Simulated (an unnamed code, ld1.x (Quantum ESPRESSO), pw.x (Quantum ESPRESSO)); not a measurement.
**From atom to crystal: PAW potential for vanadium**

```
Element                 : V
Generator               : ld1.x (Quantum ESPRESSO) 7.5
Type                    : PAW
Functional              : PBE
Relativity              : scalar-relativistic
Frozen core             : [Ne] 3s2
Valence charge          : 11
Reference configuration : 3p6 3d3.5 4s1.5 4p0
Partial waves           : 4s (bound): rcut 2.00, rcutus 2.70 bohr; 4s channel at 2.95 Ry: rcut 2.00, rcutus 2.70 bohr; 3p (bound): rcut 1.40, rcutus 1.75 bohr; 4p (bound, empty): rcut 1.40, rcutus 1.75 bohr; 3d (bound): rcut 1.25, rcutus 1.60 bohr; 3d channel at 0.3 Ry: rcut 1.25, rcutus 1.60 bohr
Local potential         : all-electron potential smoothed inside 1.22 bohr (lloc = -1)
Core correction         : Bessel-smoothed model core inside 1.50 bohr
Augmentation charge     : BESSEL, radius 1.00 bohr
```

Atomic tests: ghost test: ghost state, extra bound levels that the all-electron valence spectrum of the same l lacks: s at -168.2 eV (p not tested); a true bound ghost makes a file unfit for plane-wave use (spherical-Bessel basis up to 400 Ry, 20 bohr box); configuration tests: test run stopped at test 5 of 7 (negative rho); lowest eigenvalue of the overlap operator: -1.22 (p channel); it is negative, so in a basis up to 400 Ry S is not positive definite.

Crystal test: bcc V in pw.x 7.5, no spin, 15³ k-points, Fermi–Dirac smearing 0.01 Ry, cutoffs 75/600 Ry. The lattice is a test structure that the element need not adopt, and mesh and smearing are coarse.

pw.x input:

```
&control
  calculation='scf', prefix='x', pseudo_dir='./', outdir='./tmp', tstress=.true., disk_io='none'
/
&system
  ibrav=0, nat=1, ntyp=1, ecutwfc=75, ecutrho=600, nbnd=13,
  occupations='smearing', smearing='fd', degauss=0.01
/
&electrons
  conv_thr=1e-09, mixing_beta=0.4, electron_maxstep=70
/
ATOMIC_SPECIES
V 1.0 V.UPF
CELL_PARAMETERS angstrom
  -1.49736575 1.49736575 1.49736575
  1.49736575 -1.49736575 1.49736575
  1.49736575 1.49736575 -1.49736575
ATOMIC_POSITIONS crystal
V 0.0000 0.0000 0.0000
K_POINTS automatic
15 15 15 0 0 0
```

```bash
pw.x < V.scf.in > V.scf.out
```

How does the run end?

Failed (cdiaghg: S matrix not positive definite). The atomic test gives a lowest overlap eigenvalue of -1.22 in the p channel. The largest radius (2.70 bohr) exceeds half the bond length (2.45 bohr), so the spheres overlap, which is one possible source of error among others. Note: ghost state, extra bound levels that the all-electron valence spectrum of the same l lacks: s at -168.2 eV (p not tested). A true bound ghost makes a file unfit for plane-wave use. Its overlap operator is not positive definite. Atomic configuration tests: test run stopped at test 5 of 7 (negative rho). The log shows:

```
Message from routine setup:
     using ibrav=0 with symmetry is DISCOURAGED, use correct ibrav instead
     lattice parameter (alat)  =       4.9010  a.u.
     unit-cell volume          =      90.6234 (a.u.)^3
     number of electrons       =        11.00
     number of Kohn-Sham states=           13
     kinetic-energy cutoff     =      75.0000  Ry
     charge density cutoff     =     600.0000  Ry
     scf convergence threshold =      1.0E-09
     Exchange-correlation= SLA  PW   PBX  PBC
     number of k points=   120  Fermi-Dirac smearing, width (Ry)=  0.0100
     iteration #  1     ecut=    75.00 Ry     beta= 0.40
     Error in routine cdiaghg (40):
     S matrix not positive definite
```
